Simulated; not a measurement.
La$_{2}$AlN$_{2}$: computed properties

The calculation used DFT PBE, scalar-relativistic, plane waves, PAW.

Plane waves to 420 eV, a k mesh through Γ of 14×14×14 on the computed 5-atom cell and Gaussian smearing (0.10 eV); no spin polarisation.

The structure is relaxed at this level of theory with its symmetry kept, and needn't be the ground state of this composition.

```xyz
5
Lattice="-1.8984 1.8984 6.3273 1.8984 -1.8984 6.3273 1.8984 1.8984 -6.3273" Properties=species:S:1:pos:R:3 pbc="T T T"
La    0.0000    0.0000   10.7456
La    0.0000    0.0000    1.9090
Al    0.0000    0.0000    6.3273
N     0.0000    0.0000    8.2924
N     0.0000    0.0000    4.3622
```

**Question.** Formation energy from the elements' standard states (uncorrected)?

**Answer.** -1.063 eV/atom.

**Question.** Kohn–Sham band gap?

**Answer.** none (metal).

**Question.** Density of states at the Fermi level?

**Answer.** 2.3 states/eV per cell.

**Question.** Orbital (Löwdin) character within 0.5 eV of the Fermi level?

**Answer.** La 5d 34 %, N 2p 24 %, Al 3p 18 %, La 4f 12 %.

**Question.** Bader charge by site (e)?

**Answer.** La (2 in the cell) 1.53, Al (1 in the cell) 0.80, N (2 in the cell) -1.93.

Spin-orbit coupling is left out, which matters for the bands of heavy elements.

The cell was found from a structure generator's guess, not taken from experiment. Löwdin shares on free-atom orbitals overweight diffuse shells.

Wall-clock times with 5 atoms in the input, where recorded: PBE cell relaxation, 31 s; PBE single point, 67 s. They ran on one thread of Intel Xeon 6975P-C (Granite Rapids). Launch command: `dft run input.yaml --threads 1 --pin off --max-ram 3072MiB --backend cpu --events-out ev --progress --plain --runs-dir out`. This isn't a like-for-like benchmark. The hosts were shared with other jobs. The program was a development build.
